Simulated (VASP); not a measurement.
Set up this calculation in VASP 6.6.1, as the native input.

```
Task                   : single point
Functional             : PBEsol
Potentials or basis    : VASP PAW PBE potentials, release 64 (Mg, Te)
Cutoff                 : 520 eV
k mesh                 : 6 × 4 × 6
Occupations            : gaussian, width 0.02 eV
Spin                   : no spin polarisation
Dipole correction      : no
Further INCAR settings : ALGO = Normal; EDIFF = 1e-06; NBANDS = 16
```

The structure of MgTe lies in POSCAR:

```
MgTe
1.0
    4.5885210561      0.0000000000      0.0000000000
    0.0000000000      6.4891487088      0.0000000000
    0.0000000000      0.0000000000      4.5106501133
Mg Te
2 2
Direct
    0.0000000000      0.0000000000      0.0000000000
    0.5000000000      0.5000000000      0.5000000000
    0.0000000000      0.2500000000      0.5000000000
    0.5000000000      0.7500000000      0.0000000000
```

The cell comes from a database or a generator and needn't be the stable form of this composition.

These files were run (other wordings do the same):

INCAR

```
SYSTEM = MgTe
  PREC = Accurate
  ENCUT = 520
  EDIFF = 1E-6
  ISMEAR = 0
  SIGMA = 0.02
  LREAL = .False.
  LASPH = .True.
  NELM = 100
  ALGO = Normal
  ISIF = 2
  LWAVE = .False.
  LCHARG = .False.
  GGA = PS
  NBANDS = 16
```

KPOINTS

```
regular mesh
0
Gamma
  6 4 6
  0 0 0
```

Potentials or basis: VASP PAW PBE potentials, release 64 (Mg, Te).

Command:

```bash
$ cat potpaw_PBE.64/Mg/POTCAR potpaw_PBE.64/Te/POTCAR > POTCAR
$ mpirun -np 1 vasp_std > vasp.out
```

Results of the run:

* Pressure: -0.2 GPa
* Largest force: 0.089 eV/Å
* Band gap on the k mesh: 2.28 eV

Caveat: the PAW data sets were made with another functional, which shifts forces and pressure a little; spin-orbit coupling is left out, which moves the levels of the heavy elements.

Wall time 62 s on 1 thread of AMD EPYC 7R43 64-Core Processor (Zen 3), with other jobs on the host, peak memory 0.26 GiB.
